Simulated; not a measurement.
All numbers below come from an electronic-structure code, DFT PBE, scalar-relativistic, plane waves, PAW. All cells share a 420 eV cutoff and Γ-centred k meshes spaced about 0.3 Å⁻¹ or finer (0.25 for metals, 2π included). No spin polarisation.

All energies are static (0 K, no zero-point motion).

Two relaxed structures of Li₂Ge₄N:

A.

```xyz
7
Lattice="2.1359 1.2332 7.6584 -2.1359 1.2332 7.6584 0.0000 -2.4664 7.6584" Properties=species:S:1:pos:R:3 pbc="T T T"
Li    0.0000    0.0000    7.2193
Li    0.0000    0.0000   15.7560
Ge    0.0000    0.0000   21.0478
Ge    0.0000    0.0000    1.9275
Ge    0.0000    0.0000   10.2446
Ge    0.0000    0.0000   12.7307
N     0.0000    0.0000    0.0000
```

B.

```xyz
7
Lattice="3.9297 0.0000 0.0000 0.0000 3.9297 0.0000 0.0000 0.0000 7.2850" Properties=species:S:1:pos:R:3 pbc="T T T"
Li    0.0000    1.9648    0.0000
Li    1.9648    0.0000    0.0000
Ge    0.0000    0.0000    1.9537
Ge    0.0000    0.0000    5.3313
Ge    1.9648    1.9648    4.8889
Ge    1.9648    1.9648    2.3961
N     0.0000    0.0000    0.0000
```

Task: Which form is favoured at zero pressure, and by what margin per atom?

Result: B is lower, by 110 meV/atom. A has space group R-3m (No. 166), 17.3 Å³/atom and no gap on its mesh; B has space group P4/mmm (No. 123), 16.1 Å³/atom and no gap. Counting Ge or Li atoms around N (for each partner element, those within 1.25 times its shortest distance or 1.15 times the sum of covalent radii, where it is the nearest in units of that sum or under 1.3; a plus sign parts groups by distance over the sum of covalent radii), A has N 2+6 and B has N 6. A holds Ge–Ge nets (shortest 2.49 Å); B holds Ge–Ge pairs (shortest 2.49 Å). The denser one is the lower, and pressure would at first widen the difference. Both come from trial cells of a structure search.

B has imaginary phonons (to 126i cm⁻¹), so it is a saddle point at this level. A kick in its own cell came back all the same. Other cells relaxed within their symmetry can be saddle points.

Wall time of the runs, where recorded: PBE cell relaxation (2 runs, 7 atoms), 71 s to 5.5 min each on one thread; PBE phonon run, 7.7 min on 3 threads. They ran on Arm Neoverse V2. Launch command of the longest: `dft run input.yaml --threads 3 --pin off --max-ram 7680MiB --backend cpu --events-out ev --progress --plain --runs-dir out`. This isn't a like-for-like benchmark. The hosts were shared with other jobs. The program was a development build.
